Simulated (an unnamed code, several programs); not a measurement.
LuN (rocksalt), relaxed with r2SCAN in the unnamed code (plane waves, PAW): the symmetry is Fm-3m (No. 225, cubic); a = 4.738 Å in the conventional setting, 13.29 Å³ an atom. Lu is surrounded by 6 N at 2.37 Å; N is surrounded by 6 Lu at 2.37 Å. The cell was then scaled with its shape and fractional coordinates held. (Simulation; spin polarisation is off.)

```
V (Å³/atom)  E (meV/atom)
     12.496         30.26
     13.294          0.00
     13.692          6.73
     14.091         25.43
```

(1) Pass a cubic E = c₀ + c₁u + c₂u² + c₃u³, with u = V − 13.393 Å³, through these points.

(2) Where is the minimum, and what bulk modulus follows?

(3) Predict the energy and the pressure at the withheld volume, 12.895 Å³.

Answers

(1) c₀ = 0.45, c₁ = +8.823, c₂ = 42.236, c₃ = -5.1761 (meV and Å³).

(2) dE/du = 0 at u = -0.103, so V₀ = 13.29 Å³. B = V₀ d²E/dV² = 13.29 × (2c₂ + 6c₃u) = 13.29 × 87.656 = 1165 meV/Å³, and 1 meV/Å³ is 0.16022 GPa: 187 GPa. A third-order Birch-Murnaghan fit to all five points gives 13.29 Å³ and 185 GPa.

(3) With u = -0.498: E ≈ 7.17 meV and P = −dE/dV ≈ +5.94 GPa. The run gives 7.18 meV and, from its stress, +5.95 GPa.

Run times: 5 of the runs behind this (r2SCAN single point; inputs of 2 atoms) took 1.5 to 1.9 s of wall time each (median 1.6 s), on 2 threads of Arm Neoverse V1. The hosts were shared, so the times are rough. The unnamed code was a development build.
